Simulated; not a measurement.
## Be started on a Ga site in wurtzite GaN, 96 atoms, charge −2

All numbers come from an electronic-structure code (PAW, plane waves, no spin–orbit coupling) at the single k point (¼, ¼, ¼) without its symmetry partners. The atoms were relaxed with PBEsol in a fixed cell; other functionals are single points on those atoms unless said otherwise. The valence top and gap of the host come from its small cell on a dense mesh, with the band extrema sought between the mesh points, lined up by the mean potential, PBEsol gap 1.87 eV, r²SCAN gap 2.35 eV. The charge correction uses an assumed dielectric constant of 9.5.

Cell: a = 9.548 Å, b = 11.025 Å, c = 10.371 Å, α = 90.00°, β = 90.00°, γ = 90.00°.

Nearest atoms after relaxation, from the placed atom (for vacancies from the middle of the vacant sites): N at 1.82 Å, N at 1.82 Å, N at 1.82 Å, N at 1.82 Å, Ga at 3.11 Å, Ga at 3.11 Å, Ga at 3.11 Å, Ga at 3.12 Å.

Chemical potentials μ are those of reference phases of the elements at zero temperature by the same functional (the usual solids, diamond for C, grey Sn, and the molecules H2, N2, O2, F2, Cl2, Br2 and S8).

| functional | E(defect) − E(host) − Σ nμ + q·E_VBM (eV) | monopole (eV) | alignment (eV) | formation energy at E_F = VBM (eV) | moment (μB) | wall time, shared host |
| --- | --- | --- | --- | --- | --- | --- |
| PBEsol | 3.62 | 0.83 | 0.01 | 4.46 | 0.0 | 11 s on NVIDIA GB300 (relaxation) |
| r²SCAN | 4.26 | 0.83 | 0.02 | 5.11 | 0.6 | 13 s on NVIDIA GB300 |

r²SCAN one-electron levels near the gap (the ten most localised at most), from the host's valence top, not corrected for the charge's images:

| level (eV) | spin | filling | atoms sharing it | element of the atom with most weight |
| --- | --- | --- | --- | --- |
| -0.22 | up | 1.00 | 55.5 | spread |
| -0.21 | down | 1.00 | 55.5 | spread |

The charge may sit partly in a band of the host, at the cell's one k point and not at the band edge; then the formation energy is too high and the charge correction doesn't apply as it stands.

All elements are taken at their own reference at once; growth conditions shift these energies, within the limits that competing phases set.

One k point and a cell of this size can leave errors of several tenths of an eV in such numbers.
